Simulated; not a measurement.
**Pressure against volume in Mg5Te3**

It was reached by relaxing an invented guess, and it needn't be the stable form of this composition.

Theory: DFT PBE, scalar-relativistic, plane waves, PAW. The final run on the 8-atom cell used 420 eV, a Γ-centred 6×6×6 mesh, 0.10 eV smearing and no spin polarisation.

```cif
data_structure
_symmetry_space_group_name_H-M 'R3m:H'
_symmetry_Int_Tables_number 160
_cell_length_a 8.5346
_cell_length_b 8.5346
_cell_length_c 11.5552
_cell_angle_alpha 90.000
_cell_angle_beta 90.000
_cell_angle_gamma 120.000
_cell_volume 728.91
loop_
_atom_site_label
_atom_site_type_symbol
_atom_site_symmetry_multiplicity
_atom_site_Wyckoff_symbol
_atom_site_fract_x
_atom_site_fract_y
_atom_site_fract_z
_atom_site_occupancy
Mg1 Mg 9 b 0.53304 0.46696 0.21487 1
Mg2 Mg 3 a 0.33333 0.66667 0.34586 1
Mg3 Mg 3 a 0.33333 0.66667 0.78760 1
Te1 Te 9 b 0.15324 0.84676 0.29218 1
```

The cell was set to several volumes, with shape and atoms relaxed at each where symmetry leaves them free. Pressure is positive in compression, and energies count from the lowest row. No row has a gap on its mesh.

```csv
row,V (Å³/atom),P (GPa),ΔE (meV/atom)
1,26.727,4.30,43.6
2,27.638,2.94,23.1
3,28.549,?,?
4,29.460,0.83,2.3
5,30.371,0.01,0.0
6,31.283,-0.69,1.9
7,32.194,-1.23,7.3
8,33.409,-1.81,18.9
```

Problem. Find B = −V·ΔP/ΔV from rows 4 and 6 and from rows 1 and 2, and from the two its slope B′ and its value B0 at zero pressure.

Solution. Rows 4 and 6 give −(29.460 + 31.283)/2 × (-0.69 − (0.83))/(31.283 − 29.460) = 25.3 GPa at a mean pressure of 0.07 GPa. Rows 1 and 2 give −(26.727 + 27.638)/2 × (2.94 − (4.30))/(27.638 − 26.727) = 40.6 GPa at a mean pressure of 3.62 GPa. So B′ = (40.6 − 25.3)/(3.62 − (0.07)) = 4.31 and B0 = 25.3 − 4.31 × (0.07) = 25.0 GPa. A third-order Birch–Murnaghan fit to all the energies gives B0 = 24.4 GPa and B′ = 5.0.

Problem. Estimate the pressure and energy of row 3.

Solution. From row 5, V0 = 30.371 × (1 + (0.01)/25.0) = 30.383 Å³/atom. Murnaghan's form P = (B0/B′)·[(V0/V)^B′ − 1] gives (25.0/4.31) × [(30.383/28.549)^4.31 − 1] = 1.79 GPa; the computed pressure is 1.79 GPa, so the estimate is off by 0.00 GPa. The work of compression from row 4, with the mean of the two pressures, gives ΔE = 2.3 + (1.79 + 0.83)/2 × (29.460 − 28.549)/160.2 × 1000 = 9.7 meV/atom (1 eV/Å³ = 160.2 GPa); the computed value is 9.7 meV/atom.

These runs have no spin–orbit coupling, which can matter for Te. All volumes keep the k mesh of the relaxed cell. Symmetry constrained the relaxation, so the result can be a saddle point.

Mg5Te3 is soft, with a zero-pressure bulk modulus near 25.0 GPa, and it stiffens steadily on compression: the pressure curve steepens at every step from the most expanded cell to the densest. Large, polarisable telluride ions and a low valence-electron density give little resistance at first, but closed-shell overlap repulsion and the kinetic energy of the confined electrons rise quickly as the volume falls.

The absence of a gap fits the electron count. Magnesium supplies more electrons than telluride ions can accept, and the surplus probably occupies Mg-derived s and p states, with some Mg–Mg bonding character. Even so, the compound comes out softer than both elemental magnesium and MgTe, which suggests that part of the compression is taken up by easy changes of cell shape and internal positions rather than by shortening the strongest Mg–Te contacts.

The close match for the omitted row shows that the equation of state is smooth over this range, not that the predicted stiffness would agree with experiment.

Run times: 9 of the runs behind this (inputs of 8 atoms; 1 unconverged or failed) lasted 2.3 to 4.9 min of wall time each (median 4.1 min), on one thread of Intel Xeon Platinum 8259CL (Skylake/Cascade Lake). Among them: PBE fixed-volume relaxation (7 runs), 3.2 to 4.9 min each; PBE cell relaxation, 4.5 min. Launch command: `dft run input.yaml --threads 1 --pin off --max-ram 2560MiB --backend cpu --events-out ev --progress --plain --runs-dir out`. This isn't a like-for-like benchmark. The hosts were shared with other jobs. The program was a development build.
